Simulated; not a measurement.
# rocksalt-structured LaAs

**The experiment.** The Crystallography Open Database holds a cell as deposited of cubic LaAs (space group Fm-3m), temperature not stated (1993): a = 6.151 Å, 29.09 Å³/atom.

The computed numbers are results of HSE06, scalar-relativistic (no spin polarisation) in a plane-wave PAW code at 420 eV, 6×6×6 k-mesh, Gaussian smearing of 0.05 eV; PAW files: the program's generated set soft_2.

```cif
data_structure
_symmetry_space_group_name_H-M 'Fm-3m'
_symmetry_Int_Tables_number 225
_cell_length_a 6.1874
_cell_length_b 6.1874
_cell_length_c 6.1874
_cell_angle_alpha 90.000
_cell_angle_beta 90.000
_cell_angle_gamma 90.000
_cell_volume 236.88
loop_
_atom_site_label
_atom_site_type_symbol
_atom_site_symmetry_multiplicity
_atom_site_Wyckoff_symbol
_atom_site_fract_x
_atom_site_fract_y
_atom_site_fract_z
_atom_site_occupancy
La1 La 4 b 0.50000 0.00000 0.00000 1
As1 As 4 a 0.00000 0.00000 0.00000 1
```

The start was a prototype's sites filled with these elements; the Crystallography Open Database holds the compound in this structure.

The cell above was scaled in volume, its shape and atoms being fixed by the lattice's symmetry. Energies are counted from the cell above.

The volume is at zero pressure for this level.

```
V (Å³/atom)  ΔE (meV/atom)  P (GPa)  gap on the mesh (eV)
      28.43              ?        ?                     ?
      29.02            2.0      1.3                 metal
      29.61            0.0     -0.1                 metal
      30.20            2.8     -1.4                  0.06
      30.79           10.2     -2.6                  0.11
```

(1) Fill in the withheld row.

(2) What do the points give for the equilibrium volume, the bulk modulus and its pressure derivative (third-order Birch–Murnaghan)?

Answers:

(1) ΔE (meV/atom): 9.6, P (GPa): 2.9, gap on the mesh (eV): metal.

(2) V0 = 29.55 Å³/atom, B0 = 67 GPa, B0′ = 3.8.

B0·V0 = 67.2 GPa × 29.55 Å³ = 12.40 eV/atom sets the scale: near the minimum ΔE ≈ ½ B0 V0 x², with x = V/V0 − 1, and a pressure of 0.7 GPa squeezes the volume by about 1 %. At the ends of the curve: x = −3.8 % predicts 9.0 meV/atom and the run gives 9.6; x = +4.2 % predicts 10.9 meV/atom and the run gives 10.2. Compression costs more and expansion less than the parabola says, since the crystal stiffens as it shrinks; B0′ measures that.

**Against experiment.** HSE06 gives 6.187 Å and 29.61 Å³/atom, +1.8 % in volume (+0.6 % in length) from the database's cell. The static lattice lacks zero-point motion and thermal expansion, roughly 0.6 to 1.6 % in volume at 300 K (room temperature assumed) by Grüneisen's rule, γ·3k_BT/(B0·V0) with γ of 1 to 2.5, so this level's own overestimate is larger than the figure, nearer 2.4 to 3.3 %.

These numbers lack spin–orbit coupling. Pressures of hybrids are less tightly converged. For a metal under a hybrid functional this mesh is coarse. At this volume the filled and empty bands only touch, so this is a zero-gap semimetal rather than a metal.

Timing: 5 of the runs behind this (HSE06 single point; inputs of 2 atoms) took 19 s to 2.3 min of wall time each (median 21 s), on 4 threads of AMD EPYC 7B13 (Zen 3). Launch command: `dft run input.yaml --threads 4 --pin off --max-ram 8192MiB --backend cpu --events-out ev --progress --plain --runs-dir out`. The hosts were shared, and the program was a development build.
